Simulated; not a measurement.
Computed with DFT PBE, scalar-relativistic, plane waves, PAW. Settings: cutoff 420 eV, Γ-centred meshes spaced at most about 0.3 Å⁻¹ (2π included), Gaussian smearing. No spin polarisation.

All energies are static (0 K, no zero-point motion).

Two relaxed structures of Mg₂Cd₃Te₅:

A.

```cif
data_structure
_symmetry_space_group_name_H-M 'R3m:H'
_symmetry_Int_Tables_number 160
_cell_length_a 4.6542
_cell_length_b 4.6542
_cell_length_c 56.8164
_cell_angle_alpha 90.000
_cell_angle_beta 90.000
_cell_angle_gamma 120.000
_cell_volume 1065.86
loop_
_atom_site_label
_atom_site_type_symbol
_atom_site_symmetry_multiplicity
_atom_site_Wyckoff_symbol
_atom_site_fract_x
_atom_site_fract_y
_atom_site_fract_z
_atom_site_occupancy
Mg1 Mg 3 a 0.00000 0.00000 0.00013 1
Mg2 Mg 3 a 0.00000 0.00000 0.20055 1
Cd1 Cd 3 a 0.33333 0.66667 0.06614 1
Cd2 Cd 3 a 0.66667 0.33333 0.13366 1
Cd3 Cd 3 a 0.33333 0.66667 0.26648 1
Te1 Te 3 a 0.33333 0.66667 0.01566 1
Te2 Te 3 a 0.66667 0.33333 0.08330 1
Te3 Te 3 a 0.00000 0.00000 0.15088 1
Te4 Te 3 a 0.33333 0.66667 0.21606 1
Te5 Te 3 a 0.66667 0.33333 0.28380 1
```

B.

```cif
data_structure
_symmetry_space_group_name_H-M 'I-4m2'
_symmetry_Int_Tables_number 119
_cell_length_a 4.6555
_cell_length_b 4.6555
_cell_length_c 32.7766
_cell_angle_alpha 90.000
_cell_angle_beta 90.000
_cell_angle_gamma 90.000
_cell_volume 710.38
loop_
_atom_site_label
_atom_site_type_symbol
_atom_site_symmetry_multiplicity
_atom_site_Wyckoff_symbol
_atom_site_fract_x
_atom_site_fract_y
_atom_site_fract_z
_atom_site_occupancy
Mg1 Mg 4 e 0.50000 0.50000 0.09959 1
Cd1 Cd 4 e 0.00000 0.00000 0.19923 1
Cd2 Cd 2 a 0.00000 0.00000 0.00000 1
Te1 Te 2 d 0.50000 0.00000 0.25000 1
Te2 Te 4 f 0.00000 0.50000 0.35178 1
Te3 Te 4 f 0.50000 0.00000 0.44901 1
```

Question: Which arrangement of the elements on these sites is preferred, and by what margin?

Answer: They are level within the accuracy (under 1 meV/atom apart). The two share one framework of sites and differ in which element sits where. A has Mg and Cd ordered on zinc blende sites, space group R3m (No. 160), 35.5 Å³/atom and a gap of 1.07 eV on its mesh; B has Mg and Cd ordered on zinc blende sites, space group I-4m2 (No. 119), 35.5 Å³/atom and a gap of 1.20 eV. Counting Te atoms around Cd and Mg (those within 1.25 times the shortest such distance or 1.15 times the sum of covalent radii), A and B both have Mg 4, Cd 4. In A, around Mg on its first site lie 4 Te at 2.82–2.83 Å; around Cd on its first site lie 4 Te at 2.86–2.87 Å; Te on its first site has 3 Mg at 2.83 Å and 1 Cd at 2.87 Å; 7 more sites not described. In B, around Mg lie 4 Te at 2.82 Å; around Cd on a site of symmetry 2mm lie 4 Te at 2.86–2.87 Å; Te on a site of symmetry -4m2 is surrounded by 4 Cd at 2.86 Å; 3 more sites not described. Both come from invented guesses. Shaken at random and relaxed again, A came back. Shaken at random and relaxed again, B came back.

These runs have no spin–orbit coupling, which can matter for Te. Kohn–Sham gaps at this level usually fall short of measured ones. The missing spin–orbit coupling can work the other way here.
